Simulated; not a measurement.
The calculation used DFT PBE, scalar-relativistic, plane waves, PAW. Settings: cutoff 420 eV, Γ-centred meshes spaced at most about 0.3 Å⁻¹, and about 0.25 Å⁻¹ or finer for metals (2π included), Gaussian smearing. No spin polarisation.

Temperature and zero-point effects are left out.

Compare these two cells of Ga2GeSe2, each relaxed at this level.

A. Space group P-3m1 (No. 164), trigonal, a = 3.895 Å, c = 20.978 Å. Around Ga on its first site lie 1 Ge at 2.46 Å and 3 Se at 2.52 Å; around Ga on its second site lie 1 Ga at 2.46 Å and 3 Se at 2.52 Å; Ge has 3 Ge at 2.42 Å and 1 Ga at 2.46 Å; around Se on its first site lie 3 Ga at 2.52 Å; around Se on its second site lie 3 Ga at 2.52 Å.

B. Space group R-3m (No. 166), trigonal, a = 4.048 Å, c = 23.979 Å. Ga has 3 Se at 2.78 Å and 3 Ga at 2.91 Å; Ge is surrounded by 6 Se at 2.84 Å; Se is surrounded by 3 Ga at 2.78 Å and 3 Ge at 2.84 Å.

Question: Which form is favoured at zero pressure, and by what margin per atom?

Answer: A is lower, by 227 meV/atom. A has space group P-3m1 (No. 164), 27.6 Å³/atom and a gap of 0.30 eV on its mesh; B has space group R-3m (No. 166), 22.7 Å³/atom and no gap. Counting Ge or Se atoms around Ga (for each partner element, those within 1.25 times its shortest distance or 1.15 times the sum of covalent radii, where it is the nearest in units of that sum or under 1.3; a slash parts the counts of unlike sites), A has Ga 3/4 and B has Ga 3. A holds Ge–Ge nets (shortest 2.42 Å); in B the shortest Ge–Ge distance is 4.05 Å. Both come from invented guesses.

No dispersion correction is applied, so the spacing and binding between layers, chains or molecules are poorly described (P-3m1), and this can change margins and order among such cells. Kohn–Sham gaps at this level usually fall short of measured ones. Cells relaxed within their symmetry can be saddle points.
